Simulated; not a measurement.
The elements of this relaxed trial sheet are hidden behind letters. This is a two-dimensional sheet: the third axis spans vacuum and isn't periodic.

```
lattice vectors (Å)
   3.8916    0.0000    0.0000
  -1.9458    3.3702    0.0000
   0.0000    0.0000   41.7504
fractional positions
X 0.0000 0.0000 0.2037
X 0.3333 0.6667 0.3472
Z 0.6667 0.3333 0.1680
Z 0.3333 0.6667 0.2394
Z 0.6667 0.3333 0.3829
Z 0.0000 0.0000 0.3115
```

Theory: DFT PBE+D3(BJ), scalar-relativistic, plane waves, PAW. Settings of the last relaxation (6-atom cell): 420 eV, 6×6×1 k points, Gaussian smearing of 0.02 eV, no spin polarisation.

```
Layer group                              : p-3m1 (No. 72)
In-plane cell                            : a = 3.892 Å, b = 3.892 Å, γ = 120.0°
Area per atom                            : 2.19 Å²
Thickness between the outermost nuclei   : 8.97 Å
Energy over the elements                 : −0.867 eV/atom
Gap on the 6×6×1 mesh of the 6-atom cell : 2.67 eV
```

Energies are uncorrected and count from the elements' standard states at the same level.

Task: X is a p-block element of period 4 and Z is a p-block element of period 3. Which elements are they?

Result: X = Ge, Z = Cl, so the formula is GeCl2. Ge at height 1.49 Å has 6 Cl at 2.69–2.70 Å; Cl at height 0.00 Å has 3 Ge at 2.70 Å; Cl at height 2.98 Å has 3 Ge at 2.69 Å. Other elements may fit the hints; this set was computed.

Kohn–Sham gaps at this level usually fall short of measured ones. A structure relaxed within its symmetry needn't be a true minimum.

Wall times with 6 atoms in the input, where recorded: PBE+D3(BJ) single point, 2.7 s; PBE+D3(BJ) cell relaxation, 6.1 s. They ran on 4 threads of Arm Neoverse V2. Launch command: `dft run input.yaml --threads 4 --pin off --max-ram 8192MiB --backend cpu --events-out ev --progress --plain --runs-dir out`. The times give a sense of scale, and aren't a controlled comparison. The hosts were shared, so the times are rough. The program was a development build.
